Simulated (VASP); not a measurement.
# Li: on-the-fly training of a machine-learned force field

Li, I-43d (no. 220), 16 atoms in the cell. PBE, machine-learned force field (on-the-fly training); PAW potentials Li (PBE set).

Atoms in the training cell: 16; Temperature the field is meant for (K): 300; Ensemble of the training: NVT, Langevin, temperature ramp.

## Input

INCAR:
```
PREC = Normal
ENCUT = 200
EDIFF = 1E-6
ISMEAR = 1
SIGMA = 0.25
ALGO = Normal
LREAL = Auto
LASPH = T
NELM = 80
NELMIN = 4
LWAVE = F
LCHARG = F
GGA = PE
KPAR = 4
IBRION = 0
NSW = 3000
POTIM = 1.5
TEBEG = 150
TEEND = 390
ISYM = 0
MDALGO = 3
LANGEVIN_GAMMA = 10
ISIF = 2
RANDOM_SEED = 614858 0 0
ML_LMLFF = T
ML_MODE = train
NWRITE = 0
ML_MCONF = 600
ML_MB = 1200
```

KPOINTS:
```
k-points
0
Monkhorst-Pack
  4 4 4
```

POSCAR:
```
Li
1.0
    6.864800200000      0.000000000000      0.000000000000
    0.000000000000      6.864800200000      0.000000000000
    0.000000000000      0.000000000000      6.864800200000
Li
16
Direct
   -0.001209357968      0.494224499783      0.992029544863
    0.509474507208      0.015729034130      0.495159145239
    0.750969444888      0.248940546496      0.250744502593
    0.270088110834      0.758183779514      0.733420696711
    0.235824817302      0.258184835539      0.245973526183
    0.729061011093      0.743468760204      0.734033411038
    0.988700156148      0.001534427076      0.499565185072
    0.499036945537      0.505248328477      0.000647944453
    0.509380047840      1.001453419392     -0.008560703281
    0.003555832129      0.485628317915      0.504286296810
    0.482930455937      0.494381124006      0.493869154538
    0.991540300073      0.985041156041      0.990737486501
    0.246261238687      0.232355435565      0.757764396208
    0.746103730509      0.754428953574      0.262062862958
    0.226738888010      0.758178186578      0.246170447472
    0.744489213032      0.256181069078      0.738420361804
```

Commands:
```
cat potpaw_PBE.64/Li/POTCAR > POTCAR
# POSCAR: the crystal's sites, moved at random by about 0.06 A along each axis
mpirun -np 4 vasp_std > vasp.out
cp ML_ABN ../ML_AB.train
```

## Result

- MD steps with a DFT calculation: 99
- MD steps: 3000
- Force error on the training data while learning (meV/Å): 6.4
- Energy error on the training data while learning (meV/atom): 0.263
- Last threshold of the force error (eV/Å): 0.0054

Errors on the training data as learning went on:

| MD step | Energy (meV/atom) | Forces (meV/Å) | Stress (kbar) |
|---|---|---|---|
| 1 | 0.051 | 1.2 | 43.32 |
| 20 | 0.018 | 3.4 | 0.02 |
| 26 | 0.012 | 2.9 | 0.02 |
| 49 | 0.032 | 3.3 | 0.05 |
| 61 | 0.033 | 3.3 | 0.06 |
| 194 | 0.053 | 3.6 | 0.09 |
| 381 | 0.093 | 4.3 | 0.11 |
| 480 | 0.112 | 4.5 | 0.12 |
| 650 | 0.117 | 4.4 | 0.12 |
| 1210 | 0.142 | 4.6 | 0.14 |
| 1769 | 0.147 | 4.9 | 0.14 |
| 1837 | 0.158 | 5.4 | 0.15 |
| 2235 | 0.190 | 5.5 | 0.16 |
| 2512 | 0.205 | 5.8 | 0.18 |
| 2783 | 0.249 | 6.0 | 0.20 |
| 2991 | 0.263 | 6.4 | 0.20 |

DFT calculations in each fifth of the run: 33, 12, 14, 15, 25.

ML_LOGFILE:
```
ML_LOGFILE 0.2.5

* MEMORY INFORMATION ********************

Estimated memory consumption for ML force field generation (MB):

Persistent allocations for force field  :    110.7
|
|-- CMAT for basis  :     13.1
|-- SINV for basis  :      6.6
|-- FMAT for basis  :     84.5
|-- DESC for basis  :      0.8
|-- DESC product matrix  :      3.3

Persistent allocations for ab initio data     :      1.0
|
|-- Ab initio data  :      0.9
|-- Ab initio data (new)  :      0.0

Temporary allocations for sparsification  :     87.9
|
|-- SVD matrices  :     87.8

Other temporary allocations  :     23.2
|
|-- Descriptors  :      6.6
|-- Regression  :     10.3
|-- Prediction  :      6.4

Total memory consumption  :    226.1

********************

* MACHINE LEARNING SETTINGS ********************

General settings
------------------------------------------------------------
Machine learning operation mode in strings (supertag)  :         train (I) ML_MODE
Machine learning operation mode  :             0     ML_ISTART
Machine learning force field type  :        kernel     ML_TYPE
Controls the verbosity of the output at each MD step when machine learning is used  :             1     ML_OUTPUT_MODE
[... 408 lines left out ...]

Program part                                         system clock (sec)       cpu time (sec)
---------------------------------------------------|--------------------|-------------------
Setup (file I/O, parameters,...)                   |              0.101 |              0.089
Descriptor and design matrix                       |              2.824 |              2.491
Sparsification of configurations                   |              0.485 |              0.438
Regression                                         |              0.404 |              0.360
Prediction                                         |             11.590 |             10.138
---------------------------------------------------|--------------------|-------------------
TOTAL                                              |             15.404 |             13.516

********************
```

Limits: These errors are on the data that the field was fitted to, not on fresh structures.

VASP 6.6.1 took 326 s on 4 cores (AMD EPYC 9R45 (Zen 5)), a shared host.
